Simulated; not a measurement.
# Re/AlN/Al: current against voltage, part 2 of 5

Wanted: I(V) for Re/AlN/Al. The lower electrode is Re hcp(0001), the upper one Al fcc(111); the barrier is AlN rock salt(111) (Al and Al faces). In the first transport cell, after relaxation, the nearest pair of electrode and barrier is Re–Al at 2.73 Å, at a slant, at the lower face and Al–Al at 2.78 Å, at a slant, at the upper one. All share a net of side 2.77 Å, which strains the lower electrode by +0.0 %, the upper one by -3.0 % and the barrier by -3.8 %, against typed lattice constants near PBE's. The first steps treat the bulk electrodes alone.

PBE DFT, plane waves, PAW files (the session's first sound run).

So far: The starting structure; The strained electrode, 2 atoms, electrode Re hcp(0001).

**3. Layer spacing of the electrode, 3 atoms, electrode Al fcc(111)**

System of this step: Al. The structure is trigonal, space group R-3m (No. 166). The conventional cell has a = 2.770 Å, b = 2.770 Å, c = 7.146 Å, α = 90.00°, β = 90.00°, γ = 120.00°. Nearest to Al lie 12 Al at 2.77 to 2.87 Å.

The electrode is held to the junction's net and relaxed along the normal; its spacing is used for the ideal lead layers.

The input, input.yaml:

```yaml
crystal:
  lattice:
    - [2.77, 0.0, 0.0]
    - [-1.385, 2.3988903685, 0.0]
    - [0.0, 0.0, 7.1461643351]
  atoms:
    - { symbol: Al, position: [0.0, 0.0, 0.0] }
    - { symbol: Al, position: [0.3333333333, 0.6666666667, 0.3333333333] }
    - { symbol: Al, position: [0.6666666667, 0.3333333333, 0.6666666667] }
kpoints:
  mp_grid: { grid: [18, 18, 4] }
scf:
  occupations: { method: fermi_dirac, width: 0.1 }
  max_iter: 150
hamiltonian:
  xc: pbe
relax:
  f_tol: 0.01
  max_steps: 40
  cell: { fix: [a, b, angles] }
```

Launch:

```sh
> dft run input.yaml --threads 4 --pin off --max-ram 16384MiB --backend cpu --events-out ev --progress --plain --runs-dir out
```

Numbers of over 12 decimals in the logs are rounded to 6 here.

What it wrote:

```text
[...]
Crystal: 3 atoms, lattice volume = 47.486 Å³
Basis set: ecut = 420 eV, 923 PW (Γ), exchange–correlation on 40×40×96 points (8 copies of the dense FFT grid, shifted against one another)
Bands: 9, of which v1, the nominal top of the filled ones, is band 5 counted from 1 (4 counted from 0)
Symmetry: 36 space group operations
[...]
k-points: 138 of 1296
[...]
SCF iter   1: F=—  HF=-1612.476318 eV  |F-HF|=—  |Δ(HF+E_count)|=         —  Δρ=8.79e-4  dr2=3.44e-4  ethr=1.77e-3  ⟨swp⟩=6.3  Hψ=22451  notcnv=0  defer=20
automatic band count: the SCF goes on with 13 bands, as 9 were too few: the levels above may hold too much charge
[...]
SCF iter   2: F=—  HF=-1612.476314 eV  |F-HF|=—  |Δ(HF+E_count)|=   4.47e-6  Δρ=5.19e-4  dr2=1.25e-4  ethr=3.82e-6  ⟨swp⟩=1.5  Hψ=3038  notcnv=0  defer=31
[...]
SCF iter   6: F=-1612.476303 eV  HF=-1612.476303 eV  |F-HF|=4.55e-13  |Δ(HF+E_count)|=  2.00e-11  Δρ=5.89e-8  dr2=1.09e-12  ethr=1.03e-12  ⟨swp⟩=1.0  Hψ=3975  notcnv=0
SCF 1 converged in 6 iterations: F = -1612.476303 eV  dr2 = 1.09e-12
[...]
relax step   1: F+E_penalty+E_count = -1612.47630329 eV  Δ(F+E_penalty+E_count) = +0.000e0 eV  max|allowed force component| = 4.827e-29 eV/Å  Δτ_max = 0.0000 Å  P = +3.853 GPa  Ω = 47.486 Å³  fix = [a, b, alpha, beta, gamma]  reactions: a +5.589, b +5.589 GPa  (6 SCF iters, dr2 threshold 1.00e-7 eV, accepted)
Crystal: 3 atoms, lattice volume = 47.606 Å³
Bands: 13, of which v1, the nominal top of the filled ones, is band 5 counted from 1 (4 counted from 0)
[...]
SCF iter   6: F=-1612.476461 eV  HF=-1612.476461 eV  |F-HF|=2.27e-13  |Δ(HF+E_count)|=  6.82e-13  Δρ=3.71e-9  dr2=3.09e-15  ethr=1.00e-12  ⟨swp⟩=1.0  Hψ=4140  notcnv=0
SCF 2 converged in 6 iterations: F = -1612.476461 eV  dr2 = 3.09e-15
relax step   2: F+E_penalty+E_count = -1612.47646106 eV  Δ(F+E_penalty+E_count) = -1.578e-4 eV  max|allowed force component| = 7.573e-29 eV/Å  Δτ_max = 0.0000 Å  P = +3.647 GPa  Ω = 47.606 Å³  energy of the carried Pulay correction = -5.437e-5 eV  fix = [a, b, alpha, beta, gamma]  reactions: a +5.378, b +5.378 GPa  (6 SCF iters, dr2 threshold 3.00e-7 eV, accepted)
Crystal: 3 atoms, lattice volume = 47.719 Å³
Basis set: ecut = 420 eV, 949 PW (Γ), exchange–correlation on 40×40×96 points (8 copies of the dense FFT grid, shifted against one another)
[...]
SCF iter   6: F=-1612.476476 eV  HF=-1612.476476 eV  |F-HF|=0.00e0  |Δ(HF+E_count)|=  9.09e-13  Δρ=3.85e-9  dr2=2.99e-15  ethr=1.00e-12  ⟨swp⟩=1.0  Hψ=4140  notcnv=0
SCF 3 converged in 6 iterations: F = -1612.476476 eV  dr2 = 2.99e-15
relax step   3: F+E_penalty+E_count = -1612.47647601 eV  Δ(F+E_penalty+E_count) = -1.494e-5 eV  max|allowed force component| = 1.401e-28 eV/Å  Δτ_max = 0.0000 Å  P = +3.458 GPa  Ω = 47.719 Å³  energy of the carried Pulay correction = -1.051e-4 eV  fix = [a, b, alpha, beta, gamma]  reactions: a +5.186, b +5.186 GPa  (6 SCF iters, dr2 threshold 8.47e-8 eV, accepted)
Basis set: ecut = 420 eV, 949 PW (Γ), exchange–correlation on 40×40×100 points (8 copies of the dense FFT grid, shifted against one another)
[...]
SCF iter   7: F=-1612.476586 eV  HF=-1612.476586 eV  |F-HF|=2.27e-13  |Δ(HF+E_count)|=    0.00e0  Δρ=5.22e-12  dr2=9.03e-21  ethr=1.00e-12  ⟨swp⟩=1.0  Hψ=4140  notcnv=0
SCF 4 converged in 7 iterations: F = -1612.476586 eV  dr2 = 9.03e-21
relax step   4: F+E_penalty+E_count = -1612.47658585 eV  Δ(F+E_penalty+E_count) = -1.098e-4 eV  max|allowed force component| = 6.924e-25 eV/Å  Δτ_max = 0.0000 Å  P = +3.461 GPa  Ω = 47.719 Å³  fix = [a, b, alpha, beta, gamma]  reactions: a +5.187, b +5.187 GPa  stress off target by 8.78e-3 GPa on what of the cell is left free  SCF on the basis re-selected at this cell (its energy is not comparable with the rows above)  (7 SCF iters)
[...]
SCF converged after 7 iterations
Free energy (F): -1612.476586 eV
[...]
Internal energy: -1612.436098 eV  (E = F + TS)
E sigma→0 (E₀):  -1612.456342 eV
Entropy (-TS):   -0.040488 eV (-13.496 meV/atom)
Fermi energy:    8.335207 eV
[...]
--- Stress (GPa, compression-positive) ---
        5.187366      -0.000000       0.000000
        0.000000       5.187366      -0.000000
        0.000000      -0.000000       0.008777
  P = ⅓ Tr σ = 3.4612 GPa (34.612 kbar)
--- Relaxed structure (3 steps of the walk, 3 accepted, 1 SCFs on fresh bases) ---
[...]
cell:  # Å, volume = 47.7189 Å³
    - [2.770000, 0, 0]
    - [-1.385000, 2.398890, 0]
    - [0, 0, 7.181255]
  atoms:
    - { symbol: Al, position: [0, 0, 0] }
    - { symbol: Al, position: [0.333333, 0.666667, 0.333333] }
    - { symbol: Al, position: [0.666667, 0.333333, 0.666667] }
```

The job ended after 3.3 s (4 threads of Arm Neoverse V2, shared host; peak memory 0.37 GiB).

The steps of the relaxation:

| step | energy less that of the first step (eV) | largest force component (eV/Å) | pressure (GPa) | volume (Å³) |
| --- | --- | --- | --- | --- |
| 1 | 0.0000 | 0.0000 | 3.85 | 47.49 |
| 2 | -0.0002 | 0.0000 | 3.65 | 47.61 |
| 3 | -0.0002 | 0.0000 | 3.46 | 47.72 |
| 4* | -0.0003 | 0.0000 | 3.46 | 47.72 |

Relaxation steps marked * repeat the geometry before them on a plane-wave basis chosen anew for their cell, so energy and pressure can jump there.

The run keeps the 36 symmetry operations that it works with, so distortions that break them were not tested.

| conventional cell, symmetrised | before | after | change |
| --- | --- | --- | --- |
| a (Å) | 2.770 | 2.770 | +0.0 % |
| b (Å) | 2.770 | 2.770 | +0.0 % |
| c (Å) | 7.146 | 7.181 | +0.5 % |
| volume (Å³/atom) | 15.83 | 15.91 | +0.5 % |

Final coordinates:

```cif
data_structure
_symmetry_space_group_name_H-M 'P 1'
_symmetry_Int_Tables_number 1
_cell_length_a 2.7700
_cell_length_b 2.7700
_cell_length_c 7.1813
_cell_angle_alpha 90.000
_cell_angle_beta 90.000
_cell_angle_gamma 120.000
_cell_volume 47.72
loop_
_atom_site_label
_atom_site_type_symbol
_atom_site_fract_x
_atom_site_fract_y
_atom_site_fract_z
_atom_site_occupancy
Al1 Al 0.00000 0.00000 0.00000 1
Al2 Al 0.33333 0.66667 0.33333 1
Al3 Al 0.66667 0.33333 0.66667 1
```

This step gave:

| Item | Value |
| --- | --- |
| free energy | -1612.4766 eV |
| Fermi energy | 8.335 eV |
| pressure | 3.461 GPa |

The cell grew by 0.5 % in volume.

**4. Relaxation**

System of this step: Re/AlN/Al. The cell holds 17 atoms: 4 Re, 9 Al and 4 N. Its edges and angles: a = 2.770 Å, b = 2.770 Å, c = 43.656 Å, α = 90.0°, β = 90.0°, γ = 120.0°. Vacuum lies along c.

The starting distances are typed guesses, too rough for a quantity that is exponential in distance. A short slab in vacuum serves: only the barrier and the layers next to it are taken over, and later cells can add or drop layers in the barrier's middle. The dipole correction removes the field that unlike faces would set up across the vacuum.

The input, input.yaml:

```yaml
crystal:
  lattice:
    - [2.77, 0.0, 0.0]
    - [-1.385, 2.3988903685, 0.0]
    - [0.0, 0.0, 43.6562151116]
  atoms:
    - { symbol: Re, position: [0.0, 0.0, 0.1832499675] }
    - { symbol: Re, position: [0.33333333, 0.66666667, 0.2345599584] }
    - { symbol: Re, position: [0.0, 0.0, 0.2858699493] }
    - { symbol: Re, position: [0.33333333, 0.66666667, 0.3371799402] }
    - { symbol: Al, position: [0.66666667, 0.33333333, 0.3889868942] }
    - { symbol: "N", position: [0.0, 0.0, 0.4166060961] }
    - { symbol: Al, position: [0.33333333, 0.66666667, 0.4442252981] }
    - { symbol: "N", position: [0.66666667, 0.33333333, 0.4718445] }
    - { symbol: Al, position: [0.0, 0.0, 0.499463702] }
    - { symbol: "N", position: [0.33333333, 0.66666667, 0.5270829039] }
    - { symbol: Al, position: [0.66666667, 0.33333333, 0.5547021058] }
    - { symbol: "N", position: [0.0, 0.0, 0.5823213078] }
    - { symbol: Al, position: [0.33333333, 0.66666667, 0.6099405097] }
    - { symbol: Al, position: [0.66666667, 0.33333333, 0.6530582347] }
    - { symbol: Al, position: [0.0, 0.0, 0.7076221673] }
    - { symbol: Al, position: [0.33333333, 0.66666667, 0.7621860999] }
    - { symbol: Al, position: [0.66666667, 0.33333333, 0.8167500325] }
kpoints:
  mp_grid: { grid: [12, 12, 1] }
scf:
  occupations: { method: fermi_dirac, width: 0.1 }
  max_iter: 150
hamiltonian:
  xc: pbe
efield:
  axis: 3
  dipole_correction: true
relax:
  f_tol: 0.04
  max_steps: 60
output:
  forces: true
```

What it wrote:

```text
[...]
Crystal: 17 atoms, lattice volume = 290.092 Å³
Basis set: ecut = 420 eV, 5677 PW (Γ), exchange–correlation on 40×40×600 points (8 copies of the dense FFT grid, shifted against one another)
Bands: 71, of which v1, the nominal top of the filled ones, is band 54 counted from 1 (53 counted from 0)
Symmetry: 6 space group operations
[...]
k-points: 19 of 144 (time reversal used)
[...]
SCF iter   1: F=—  HF=-49852.621416 eV  |F-HF|=—  |Δ(HF+E_count)|=         —  Δρ=1.22e-2  dr2=7.00e1  ethr=1.77e-3  p=0.062 e·Å  D=3.89e-2 V/Å  ΔV_dip=-1.70 eV  dr2_dipole=8.47e1  V_vac-E_F(+/−)=3.47/5.17 eV  ⟨swp⟩=11.3  Hψ=7797  notcnv=0  defer=38
efield: sawtooth ramp at fractional position 0.9500 (placed from the atoms, in the widest stretch of the axis that holds none; the zero of the levels goes with the place), width 0.1000; the density the first Hamiltonian is built on has a dipole p = 0.062 e·Å; the dipole correction subtracts the counter field D = 3.89e-2 V/Å, which shifts the + side's vacuum level by -1.70 eV against the − side's; the planar-averaged density in the ramp window peaks in size at 2.2e-4 e/Å³
[...]
SCF iter   2: F=—  HF=-49852.265648 eV  |F-HF|=—  |Δ(HF+E_count)|=   3.56e-1  Δρ=3.50e-3  dr2=1.05e0  ethr=1.77e-3  p=0.028 e·Å  D=1.74e-2 V/Å  ΔV_dip=-0.76 eV  dr2_dipole=1.10e0  V_vac-E_F(+/−)=4.19/4.95 eV  ⟨swp⟩=2.6  Hψ=1775  notcnv=0  defer=86
[...]
SCF iter   7: F=-49852.242580 eV  HF=-49852.242583 eV  |F-HF|=2.84e-6  |Δ(HF+E_count)|=   9.22e-7  Δρ=2.29e-5  dr2=4.04e-6  ethr=3.74e-8  p=0.032 e·Å  D=1.97e-2 V/Å  ΔV_dip=-0.86 eV  dr2_dipole=1.04e-8  V_vac-E_F(+/−)=4.15/5.01 eV  ⟨swp⟩=5.0  Hψ=4440  notcnv=0
WARN: efield: at this solve's end the planar-averaged density reaches 1.10e-5 e/Å³ inside the ramp window [0.9271, 0.0729] (bound 1e-5 e/Å³); the window's nearer edge stands 4.82 Å from this solve's nearest atom along the axis. Its work functions, free energy, forces, stress, dipole, levels and responses can be off, and this figure does not tell by how much. A short vacuum, a low `basis.ecutwfc` or `basis.ecutrho_ratio` and negative occupations (`scf.occupations.method`) can put density there. See the manual's quickstart, § The vacuum guard
SCF 1 converged in 7 iterations: F = -49852.242580 eV  dr2 = 4.04e-6
[...]
relax step   1: F+E_penalty+E_count = -49852.24257978 eV  Δ(F+E_penalty+E_count) = +0.000e0 eV  max|allowed force component| = 2.943e0 eV/Å  Δτ_max = 0.0000 Å  (7 SCF iters, dr2 threshold 4.00e-5 eV, accepted)
[...]
SCF iter   1: F=—  HF=-49852.909854 eV  |F-HF|=—  |Δ(HF+E_count)|=         —  Δρ=1.25e-2  dr2=8.84e0  ethr=3.10e-3  p=0.032 e·Å  D=1.97e-2 V/Å  ΔV_dip=-0.86 eV  dr2_dipole=6.17e0  V_vac-E_F(+/−)=4.19/5.05 eV  ⟨swp⟩=4.8  Hψ=4125  notcnv=0  defer=45
efield: sawtooth ramp at fractional position 0.9500 (handed on by an earlier solve), width 0.1000; the density the first Hamiltonian is built on has a dipole p = 0.032 e·Å; the dipole correction subtracts the counter field D = 1.97e-2 V/Å, which shifts the + side's vacuum level by -0.86 eV against the − side's; the planar-averaged density in the ramp window peaks in size at 1.3e-5 e/Å³
[...]
SCF iter   2: F=—  HF=-49852.835855 eV  |F-HF|=—  |Δ(HF+E_count)|=   7.40e-2  Δρ=9.57e-3  dr2=1.33e0  ethr=3.10e-3  p=0.012 e·Å  D=7.52e-3 V/Å  ΔV_dip=-0.33 eV  dr2_dipole=2.42e-1  V_vac-E_F(+/−)=4.16/4.48 eV  ⟨swp⟩=3.1  Hψ=2355  notcnv=0  defer=76
[...]
SCF iter   6: F=-49852.647249 eV  HF=-49852.647278 eV  |F-HF|=2.92e-5  |Δ(HF+E_count)|=   6.53e-5  Δρ=5.57e-5  dr2=2.86e-5  ethr=9.35e-8  p=0.026 e·Å  D=1.60e-2 V/Å  ΔV_dip=-0.70 eV  dr2_dipole=7.70e-6  V_vac-E_F(+/−)=4.14/4.84 eV  ⟨swp⟩=3.8  Hψ=5635  notcnv=0
SCF 2 converged in 6 iterations: F = -49852.647249 eV  dr2 = 2.86e-5
relax step   2: F+E_penalty+E_count = -49852.64724878 eV  Δ(F+E_penalty+E_count) = -4.047e-1 eV  max|allowed force component| = 2.227e0 eV/Å  Δτ_max = 0.1945 Å  (6 SCF iters, dr2 threshold 1.00e-4 eV, accepted)
SCF iter   1: F=—  HF=-49852.997058 eV  |F-HF|=—  |Δ(HF+E_count)|=         —  Δρ=8.68e-3  dr2=3.52e0  ethr=3.10e-3  p=0.026 e·Å  D=1.60e-2 V/Å  ΔV_dip=-0.70 eV  dr2_dipole=3.02e-2  V_vac-E_F(+/−)=4.10/4.80 eV  ⟨swp⟩=4.7  Hψ=4007  notcnv=0  defer=58
[...]
SCF iter   6: F=-49852.879156 eV  HF=-49852.879172 eV  |F-HF|=1.62e-5  |Δ(HF+E_count)|=   2.88e-6  Δρ=4.36e-5  dr2=1.93e-5  ethr=9.35e-8  p=0.029 e·Å  D=1.81e-2 V/Å  ΔV_dip=-0.79 eV  dr2_dipole=2.23e-6  V_vac-E_F(+/−)=4.11/4.89 eV  ⟨swp⟩=3.3  Hψ=5259  notcnv=0
[...]
SCF 3 converged in 6 iterations: F = -49852.879156 eV  dr2 = 1.93e-5
relax step   3: F+E_penalty+E_count = -49852.87915573 eV  Δ(F+E_penalty+E_count) = -2.319e-1 eV  max|allowed force component| = 3.646e-1 eV/Å  Δτ_max = 0.1700 Å  (6 SCF iters, dr2 threshold 1.00e-4 eV, accepted)
[...]
relax step   4: F+E_penalty+E_count = -49852.86433078 eV  Δ(F+E_penalty+E_count) = +1.482e-2 eV  max|allowed force component| = 5.006e-1 eV/Å  Δτ_max = 0.1697 Å  (8 SCF iters, dr2 threshold 8.31e-6 eV, rejected (line search))
[...]
relax step   5: F+E_penalty+E_count = -49852.89955697 eV  Δ(F+E_penalty+E_count) = -2.040e-2 eV  max|allowed force component| = 4.470e-2 eV/Å  Δτ_max = 0.0745 Å  (9 SCF iters, accepted)
[...]
relax step   6: F+E_penalty+E_count = -49852.89972842 eV  Δ(F+E_penalty+E_count) = -1.714e-4 eV  max|allowed force component| = 4.221e-2 eV/Å  Δτ_max = 0.0110 Å  (7 SCF iters, accepted)
SCF iter   1: F=—  HF=-49852.900128 eV  |F-HF|=—  |Δ(HF+E_count)|=         —  Δρ=2.61e-4  dr2=9.29e-4  ethr=8.50e-6  p=0.030 e·Å  D=1.88e-2 V/Å  ΔV_dip=-0.82 eV  dr2_dipole=2.42e-6  V_vac-E_F(+/−)=4.09/4.91 eV  ⟨swp⟩=2.2  Hψ=2517  notcnv=0  defer=86
[...]
SCF iter   7: F=-49852.899888 eV  HF=-49852.899888 eV  |F-HF|=2.45e-8  |Δ(HF+E_count)|=   2.13e-8  Δρ=1.34e-6  dr2=3.09e-8  ethr=9.35e-11  p=0.030 e·Å  D=1.88e-2 V/Å  ΔV_dip=-0.82 eV  dr2_dipole=4.13e-9  V_vac-E_F(+/−)=4.09/4.91 eV  ⟨swp⟩=5.0  Hψ=4321  notcnv=0
[...]
SCF 7 converged in 7 iterations: F = -49852.899888 eV  dr2 = 3.09e-8
relax step   7: F+E_penalty+E_count = -49852.89988812 eV  Δ(F+E_penalty+E_count) = -1.597e-4 eV  max|allowed force component| = 1.699e-2 eV/Å  Δτ_max = 0.0040 Å  (7 SCF iters, accepted)
SCF converged after 7 iterations
Free energy (F): -49852.899888 eV
[...]
Internal energy: -49852.713484 eV  (E = F + TS)
E sigma→0 (E₀):  -49852.806686 eV
Entropy (-TS):   -0.186404 eV (-10.965 meV/atom)
Fermi energy:    8.693849 eV
Dipole field:    D = 0.018916 V/Å  (p = 0.030324 e·Å, saw-weighted, corrected)
Work function:   Φ+ = 4.0878 eV   Φ− = 4.9136 eV
Levels:          The Fermi level and band energies are counted from a zero that moves with the ramp; work functions are not
Vacuum region:   at the solve's end the planar-averaged density reaches 1.25e-5 e/Å³ inside the ramp window [0.9271, 0.0729] (bound 1e-5 e/Å³)
[...]
--- Forces (eV/Å), atoms counted from 1 ---
  atom   1  Re     0.00000000     0.00000000     0.00094927
  atom   2  Re     0.00000000    -0.00000000    -0.00070277
  atom   3  Re     0.00000000     0.00000000    -0.00049494
  atom   4  Re     0.00000000    -0.00000000    -0.00398891
  atom   5  Al     0.00000000    -0.00000000     0.01698491
  atom   6  N     -0.00000000     0.00000000    -0.01448817
  atom   7  Al     0.00000000     0.00000000     0.00809166
  atom   8  N     -0.00000000     0.00000000    -0.00624109
  atom   9  Al     0.00000000     0.00000000     0.00004788
  atom  10  N      0.00000000     0.00000000     0.00583305
  atom  11  Al    -0.00000000     0.00000000    -0.01075092
  atom  12  N      0.00000000     0.00000000     0.01089064
  atom  13  Al     0.00000000     0.00000000    -0.00774426
  atom  14  Al     0.00000000     0.00000000    -0.00021385
  atom  15  Al     0.00000000     0.00000000     0.00242233
  atom  16  Al     0.00000000    -0.00000000    -0.00082975
  atom  17  Al     0.00000000     0.00000000     0.00017607
  max |Σ_I F_I| component: 5.89e-5 eV/Å
--- Relaxed structure (7 steps of the walk, 6 accepted, 0 SCFs on fresh bases) ---
  F+E_penalty+E_count = -49852.89988812 eV   max|allowed force component| = 1.699e-2 eV/Å
  atoms:
    - { symbol: Re, position: [3.7658366456757044e-17, 2.6827188085111797e-17, 0.185713] }
    - { symbol: Re, position: [0.333333, 0.666667, 0.233992] }
    - { symbol: Re, position: [3.470651926257908e-17, 2.682718808511165e-17, 0.287320] }
    - { symbol: Re, position: [0.333333, 0.666667, 0.336984] }
    - { symbol: Al, position: [0.666667, 0.333333, 0.387573] }
    - { symbol: N, position: [2.852969938740459e-17, 2.6827188085114235e-17, 0.415938] }
    - { symbol: Al, position: [0.333333, 0.666667, 0.442219] }
    - { symbol: N, position: [0.666667, 0.333333, 0.470064] }
    - { symbol: Al, position: [2.157970707367954e-17, 2.6827188085108063e-17, 0.496413] }
    - { symbol: N, position: [0.333333, 0.666667, 0.524209] }
    - { symbol: Al, position: [0.666667, 0.333333, 0.550612] }
    - { symbol: N, position: [1.8652291779926415e-17, 2.6827188085109172e-17, 0.578267] }
    - { symbol: Al, position: [0.333333, 0.666667, 0.605315] }
    - { symbol: Al, position: [0.666667, 0.333333, 0.657505] }
    - { symbol: Al, position: [4.485505750434013e-17, 2.6827188085112136e-17, 0.712553] }
    - { symbol: Al, position: [0.333333, 0.666667, 0.767793] }
    - { symbol: Al, position: [0.666667, 0.333333, 0.823182] }
```

Run time: 47 s. Hardware: 4 threads; peak memory 0.91 GiB; 3 min of CPU time.

This run has no spin polarisation although its electron count is odd.

Relaxation path:

| step | energy less that of the first step (eV) | largest force component (eV/Å) |
| --- | --- | --- |
| 1 | 0.0000 | 2.9432 |
| 2 | -0.4047 | 2.2269 |
| 3 | -0.6366 | 0.3646 |
| 4 | -0.6218 | 0.5006 |
| 5 | -0.6570 | 0.0447 |
| 6 | -0.6571 | 0.0422 |
| 7 | -0.6573 | 0.0170 |

Relaxation step 4 was tried and not accepted.

The run keeps the 6 symmetry operations that it works with, so distortions that break them were not tested.

The atoms that moved most (Å):

| atom | dx | dy | dz | length |
| --- | --- | --- | --- | --- |
| Al17 | 0.000 | 0.000 | 0.281 | 0.281 |
| Al16 | 0.000 | 0.000 | 0.245 | 0.245 |
| Al15 | 0.000 | 0.000 | 0.215 | 0.215 |
| Al13 | 0.000 | 0.000 | -0.202 | 0.202 |
| Al14 | 0.000 | 0.000 | 0.194 | 0.194 |
| Al11 | 0.000 | 0.000 | -0.179 | 0.179 |
| N12 | 0.000 | 0.000 | -0.177 | 0.177 |
| Al9 | 0.000 | 0.000 | -0.133 | 0.133 |

This step gave:

* free energy: -49852.8999 eV
* Fermi energy: 8.694 eV

The largest force component on a free atom ends at 0.017 eV/Å. At one or more of this run's solves the program warned of density in the dipole ramp over its bound, where dipole, forces and levels can be off.

(Continued in part 3 of 5.)

[Logs are printed without paths, hosts, clocks, repeated set-up lines and the standing remarks that a program may print on its own settings, such as how far it seeks lower states.]

[Hosts, paths, dates, database ids (printed as entryN), source tags and the programs' standing remarks are cut or masked in the printed files.]
